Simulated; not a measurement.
The elements of this relaxed trial crystal are hidden behind letters.

```
lattice vectors (Å)
  -2.4346    2.4346    8.1024
   2.4346   -2.4346    8.1024
   2.4346    2.4346   -8.1024
fractional positions
X 0.7500 0.2500 0.5000
X 0.2500 0.7500 0.5000
Z 0.5000 0.5000 0.0000
Q 0.6852 0.6852 0.0000
Q 0.3148 0.3148 0.0000
Q 0.0000 0.0000 0.0000
```

Method: DFT PBE, scalar-relativistic, plane waves, PAW. Settings of the last relaxation (6-atom cell): 420 eV, 8×8×8 k points, Gaussian smearing of 0.02 eV, no spin polarisation.

| Property | Result |
| --- | --- |
| Space group | I4/mmm (No. 139) |
| Conventional cell | a = 4.869 Å, c = 16.205 Å |
| Volume per atom | 32.02 Å³ |
| Density | 1.92 g/cm³ |
| Formation energy | −1.300 eV/atom |
| Gap on the 8×8×8 mesh of the 6-atom cell | 3.04 eV |

Energies are uncorrected and count from the elements' standard states at the same level.

Q: X is an s-block element of period 3, Z is a p-block element of period 4 and Q is a p-block element of period 3. Which elements are they?

A: X = Na, Z = Ga, Q = Cl, so the formula is Na2GaCl3. Density times volume gives a mean mass of 1.92 × 32.02/1.6605 = 37.0 u per atom, and this set has 37.0 u. Na has 4 Cl at 2.65 Å and 4 Na at 3.44 Å; Ga has 2 Cl at 3.00 Å and 4 Cl at 3.44 Å; Cl on a site of symmetry 4mm is surrounded by 4 Na at 2.65 Å and 1 Ga at 3.00 Å; 1 more site not described. Other sets within the hints have nearly the same mass, so mass alone doesn't settle it; this one was computed.

Kohn–Sham gaps at this level usually fall short of measured ones. Symmetry constrained the relaxation, so the result can be a saddle point. Another cell of the same search, in Immm, lies 161 meV/atom lower, so this cell isn't the stable form at this level.

Timing: 4 of the runs behind this (PBE cell relaxation; inputs of 6 atoms) took 40 to 96 s of wall time each, on one thread of Arm Neoverse V1. Launch command: `dft run input.yaml --threads 1 --pin off --max-ram 2560MiB --backend cpu --events-out ev --progress --plain --runs-dir out`. The hosts were shared, so the times are rough. The program was a development build.
